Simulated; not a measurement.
**All-electron DFT: ClF**

System: artificial ClF in a simple cubic array of dimers (box 2.5 bond lengths wide), strained and with atoms displaced, expanded.

Level of theory: PBE (LAPW, all electrons, scalar relativity, no spin–orbit coupling, point nuclei). Coarse mesh: 2×2×2 (half-step shift), σ = 0.15 eV (Fermi–Dirac). In metals such a mesh can move stress, forces and moments by their own size. The run is spin-unpolarised. Loosely bonded atoms or small units may carry spin, which this run forbids. Labels count atoms in the order given.

Lattice vectors (Å):
```
 4.3962  0.0363  0.0047
 0.0363  4.4169 -0.0152
 0.0047 -0.0152  4.2315
```

```tsv
atom	x	y	z (fractional)
Cl1	0.2854	0.8622	0.4339
F2	0.5025	0.1047	0.6866
```

Forces in eV/Å:
```
Cl1   1.369  1.520  1.535
F2   -1.369 -1.520 -1.535
```

Stress xx yy zz yz xz xy in GPa, positive in compression: -2.56 -3.10 -2.97 -3.27 -2.93 -2.90.

* All-electron E − TS, for this scheme: -15274.396 eV
* Pressure: -2.88 GPa
* Largest force: 2.558 eV/Å

(1) Repeat with r2SCAN by all-electron PAW datasets generated for the cell without frozen cores, scalar-relativistic, point nucleus.

(2) Now LDA (PW92) by all-electron full-potential LAPW, scalar-relativistic, point nucleus at the same geometry. How do the results move?

Answers

(1) Relative to PBE, the pressure decreases by 0.62 GPa to -3.50 GPa, and the forces move by 0.404 eV/Å (r.m.s. over the atoms).

Forces (eV/Å): Cl1 (1.586, 1.764, 1.774); F2 (-1.586, -1.764, -1.774).

(2) Relative to PBE, the pressure decreases by 1.08 GPa to -3.96 GPa, and the forces move by 0.580 eV/Å (r.m.s. over the atoms).

Forces in eV/Å:
```
Cl1   1.689  1.870  1.869
F2   -1.689 -1.870 -1.869
```
